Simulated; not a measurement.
ZrO2 (Fm-3m): G0W0 and the treatment of frequencies and band sums

```cif
data_structure
_symmetry_space_group_name_H-M 'P 1'
_symmetry_Int_Tables_number 1
_cell_length_a 3.4937
_cell_length_b 3.4937
_cell_length_c 3.4937
_cell_angle_alpha 60.000
_cell_angle_beta 60.000
_cell_angle_gamma 60.000
_cell_volume 30.15
loop_
_atom_site_label
_atom_site_type_symbol
_atom_site_fract_x
_atom_site_fract_y
_atom_site_fract_z
_atom_site_occupancy
Zr1 Zr 0.00000 0.00000 0.00000 1
O1 O 0.25000 0.25000 0.25000 1
O2 O 0.75000 0.75000 0.75000 1
```

Held fixed:

* orbitals: PBE
* datasets: soft PAW set, first generation
* k mesh: 4×4×4
* response cutoff: 200 eV
* wave cutoff: 420 eV
* spin-orbit coupling: off

The gap is read from k = (0, -0.5, -0.5) to Γ, linearised, between the Kohn-Sham band edges among the points solved. The direct gap is read between the top filled and lowest empty Kohn-Sham band at Γ. ε∞ is the electronic dielectric constant on this mesh. Runs with cut sums weigh the q → 0 term analytically. The completed-sum build treats it its own way, which on a coarse mesh shifts the gap as well.

Task: Taking contour deformation, sums cut at 194 empty bands as the reference, which of the others (plasmon pole fitted at 27.05i eV, sums cut at 194 empty bands; contour deformation, 79 empty bands and completed sums (trial build, its own q → 0 term)) gives the gap farthest from it?

Result: Farthest from contour deformation, sums cut at 194 empty bands in the G0W0 gap: contour deformation, 79 empty bands and completed sums (trial build, its own q → 0 term) (+0.35 eV). The nearest differs by 0.086 eV.

| treatment | KS gap (eV) | G0W0 gap (eV) | direct at Γ (eV) | ε∞ |
| --- | --- | --- | --- | --- |
| contour deformation, sums cut at 194 empty bands | 3.60 | 5.10 | 5.76 | 5.5 |
| plasmon pole fitted at 27.05i eV, sums cut at 194 empty bands | 3.60 | 5.02 | 5.69 | 5.5 |
| contour deformation, 79 empty bands and completed sums (trial build, its own q → 0 term) | 3.60 | 5.46 | 6.06 | 5.5 |

Soft PAW datasets can miss an all-electron G0W0 gap by more than 5 %. The cell is a model at fixed atoms and needn't be the relaxed known crystal. Points k are given in fractions of the reciprocal vectors. The mesh is coarse, so these are values at the stated settings, not converged ones. Band sums or response are cut, so the gap isn't at its basis limit. The gap is read on the mesh, and the crystal's band edges can lie off it. Meshes this coarse can overestimate the dielectric constant by a tenth and more.
